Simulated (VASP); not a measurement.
Runs of VASP 6.6.1 on SiSnF2. The cell holds a slab with vacuum, 4 atoms: a = 4.082 Å, b = 4.082 Å, c = 32.000 Å, α = 90.00°, β = 90.00°, γ = 120.00°. The cell was built by a generator and needn't be a form met in nature.

```tsv
cell	k mesh	smearing	gap on the mesh (eV)	largest force (eV/Å)
strain along x +0.020, atoms relaxed	9 × 9 × 1	gaussian 0.02 eV	(b)	0.18
P3m1, 115.47 Å³/atom	6 × 6 × 1	gaussian 0.1 eV	0.33	1.10
P3m1, 136.77 Å³/atom	9 × 9 × 1	gaussian 0.02 eV	(a)	0.19
P3m1, 136.53 Å³/atom	6 × 6 × 1	gaussian 0.1 eV	0.41	0.19
P3m1, 136.53 Å³/atom	9 × 9 × 1	gaussian 0.02 eV	0.41	0.19
```

Alike in all rows: task single point; level PBE+D3(BJ); potentials or basis VASP PAW PBE potentials, release 64 (Si, Sn_d, F); no spin polarisation; cutoff (eV) 520.

**Question.** Fill in the values left out.

**Answer.** (a) 0.40; (b) 0.23.

Caveats: spin-orbit coupling is left out, which moves the levels of the heavy elements.

A k mesh can miss the band edges, and the runs leave out spin-orbit coupling on Sn.

Run times: 5 timed runs behind this (PBE+D3(BJ) single point; inputs of 4 atoms) took 86 s to 7.5 min of wall time each (median 4 min), on one MPI rank of AMD EPYC 9R45 (Zen 5). Launch command: `mpirun -np 1 vasp_std > vasp.out`. The hosts were shared with other jobs.
